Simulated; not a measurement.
# Calculated with an electronic-structure code: YGe2Pd2, settings compared

Run with:

```bash
dft run input.yaml --threads 1 --pin off --max-ram 2560MiB --backend cpu --events-out ev --progress --plain --runs-dir out
```

The input file (plane waves):

```yaml
crystal:
  lattice:
    - [0.0, 4.316482, 0.0]
    - [4.316482, 0.0, 0.0]
    - [2.158241, 2.158241, -4.977148]
  atoms:
    - { symbol: "Y", position: [0.0, 0.0, 0.0] }
    - { symbol: Pd, position: [0.75, 0.25, 0.5] }
    - { symbol: Pd, position: [0.25, 0.75, 0.5] }
    - { symbol: Ge, position: [0.375, 0.375, 0.25] }
    - { symbol: Ge, position: [0.625, 0.625, 0.75] }
  symmetry: { tolerance: 0.0003 }
kpoints:
  mp_grid: { grid: [5, 5, 5], shift: [0, 0, 0] }
magnetization:
  spin_polarized: false
scf:
  occupations: { method: fermi_dirac, width: 0.0117 }
hamiltonian:
  pseudopotentials: { kind: paw }
  xc: r2scan
basis:
  ecutwfc: 500
output:
  forces: true
  stress: true
  eigenvalues: true
```

Origin of the cell: a known structure type with other elements, at an estimated volume, so it need not be a known compound.

Output of this run (shortened):

```
Pseudopotentials: kind: paw
Pseudopotential: Y, paw, valence charge 11, recommended cutoff 500 eV (meta_gga), Y.paw
Pseudopotential: Pd, paw, valence charge 18, recommended cutoff 500 eV (meta_gga), Pd.paw
Pseudopotential: Ge, paw, valence charge 14, recommended cutoff 500 eV (meta_gga), Ge.paw
Functional definition: r2SCAN
  exchange = r2scan_x(k0 = k0, k1 = k1, a1 = a1)
  correlation = r2scan_c
Crystal: 5 atoms, lattice volume = 92.734 Å³
Basis set: ecut = 500 eV, 2339 PW (Γ), exchange–correlation on 128×128×180 points (64 copies of the dense FFT grid, shifted against one another)
Bands: 45, of which v1, the nominal top of the filled ones, is band 38 counted from 1 (37 counted from 0)
Symmetry: 16 space group operations
[… 11 lines left out …]
Initial density: superposition of atomic densities (neutral atoms: chi_scale 0, normalization atom), corrected by the library's trained network
Functional: x = r2scan, c = r2scan; τ floored in thin density (d = 2e-4 eV/Å³)
SCF iter   1: F=—  HF=-26441.182160 eV  Δρ=1.26e-2  dr2=2.51e-1  dr2_τ=3.17e-2
SCF iter   2: F=—  HF=-26441.198226 eV  Δρ=7.00e-3  dr2=2.89e-2  dr2_τ=6.87e-3  defer=35
SCF iter   3: F=—  HF=-26441.196076 eV  Δρ=2.83e-3  dr2=8.77e-3  dr2_τ=4.51e-4  defer=17
SCF iter   4: F=—  HF=-26441.195480 eV  Δρ=1.29e-3  dr2=1.15e-3  dr2_τ=4.79e-5  defer=35
SCF iter   5: F=—  HF=-26441.195383 eV  Δρ=3.52e-4  dr2=1.03e-4  dr2_τ=3.88e-6  defer=35
SCF iter   6: F=—  HF=-26441.195439 eV  Δρ=9.32e-5  dr2=1.33e-5  dr2_τ=4.24e-7  defer=35
SCF iter   7: F=—  HF=-26441.195441 eV  Δρ=2.70e-5  dr2=6.74e-7  dr2_τ=2.23e-8  defer=35
SCF iter   8: F=-26441.195442 eV  HF=-26441.195442 eV  Δρ=4.29e-6  dr2=1.20e-8  dr2_τ=3.86e-10
SCF 1 converged in 8 iterations: F = -26441.195442 eV  dr2 = 1.20e-8
SCF converged after 8 iterations
Free energy (F): -26441.195442 eV
Harris-Foulkes:  -26441.195442 eV  (|F-HF|=2.13e-8)
Internal energy: -26441.192903 eV  (E = F + TS)
E sigma→0 (E₀):  -26441.194172 eV
Entropy (-TS):   -0.002539 eV (-0.508 meV/atom)
Fermi energy:    14.422089 eV
--- Per-component energies (eV) ---
  E_band       = -756.445597
  E_kinetic    = 1558.901502
  E_local      = -9972.221244  (includes V_loc(G=0)·N_el)
  E_nonlocal   = 1323.530134
  E_hartree    = 4252.158819
  E_xc         = -629.486699
  E_vxc        = -828.451072  (∫ρ·V_xc dr)
  E_paw        = -14454.865632  (= ΣΔE_a)
  E_vpaw       = -1397.769787  (= ΣTr[D̂ρ^β])
  E_aug_tail   = 0.000256  (compensation charges beyond the density's cutoff)
  E_vtau       = 55.245500  (kinetic-family band-sum trace: ∫τ·v_τ [+ j·A + Jᵃ·Aᵃ] dr)
  E_ewald      = -8515.980381
  E_core_change = -3.229658  (= ΣΔE_core)
  E_smearing   = -0.002539  (= −TS)
  Σ components = -26441.195442   (vs F -26441.195442, Δ=0.00e0)
--- Forces (eV/Å), atoms counted from 1 ---
  atom   1  Y     -0.000000     0.000000     0.000000
  atom   2  Pd     0.000000     0.000000     0.000000
  atom   3  Pd     0.000000    -0.000000     0.000000
  atom   4  Ge     0.000000     0.000000     0.471806
  atom   5  Ge     0.000000     0.000000    -0.471806
  max |Σ_I F_I| component: 5.55e-17 eV/Å
--- Stress (GPa, compression-positive) ---
       -1.405272       0.000000       0.000000
        0.000000      -1.405272       0.000000
        0.000000       0.000000      -1.254910
  P = ⅓ Tr σ = -1.3552 GPa (-13.552 kbar)
```

The same input was run again with these changes:

1. `hamiltonian.dispersion` default → d4; `scf.mixing.preconditioner` default → none; `scf.initial_density.chi_scale` default → 0.1
2. `basis.xc_grid` default → 3; `magnetization` { spin_polarized: false } → { spin_polarized: true } (starts: ferro); typed moments: Y1 3, Pd2 2, Pd3 2, Ge4 3, Ge5 3
3. `scf.mixing.preconditioner` default → ldos; `hamiltonian.pseudopotentials` { kind: paw } → { kind: nc, accuracy: standard }
4. `hamiltonian.xc` r2scan → pbe96; `scf.max_iter` default → 50

```json
{"run": "base", "end": "converged", "SCF iterations": "8", "P (GPa)": "-1.36", "max force component (eV/Å)": "0.472", "moment (μB)": "–", "ΔE(σ→0) (meV/atom)": "0"}
{"run": "1", "end": "converged", "SCF iterations": "13", "P (GPa)": "-2.39", "max force component (eV/Å)": "0.475", "moment (μB)": "–", "ΔE(σ→0) (meV/atom)": "–"}
{"run": "2", "end": "converged", "SCF iterations": "20", "P (GPa)": "-1.35", "max force component (eV/Å)": "0.472", "moment (μB)": "0.05", "ΔE(σ→0) (meV/atom)": "-0.02"}
{"run": "3", "end": "converged", "SCF iterations": "10", "P (GPa)": "-4.60", "max force component (eV/Å)": "0.494", "moment (μB)": "–", "ΔE(σ→0) (meV/atom)": "–"}
{"run": "4", "end": "input refused", "SCF iterations": "0", "P (GPa)": "–", "max force component (eV/Å)": "–", "moment (μB)": "–", "ΔE(σ→0) (meV/atom)": "–"}
```

Energies are compared only where functional, datasets, charge and starting cell are the same.

Caveats of the base run: no moments, though an odd count or open d shells may carry them; the k mesh is coarse if the cell is a metal.

Run 2: a starting moment was lost; typed moments were cut to what the open shells hold.
Run 3: the cutoff lies below the datasets' advice; the norm-conserving files were made for PBE, not for this functional.

Time of the base run: 9.8 s on 1 thread of Intel(R) Xeon(R) Platinum 8488C (Sapphire Rapids) (shared host), peak memory 0.7 GiB, from the program's own first density.
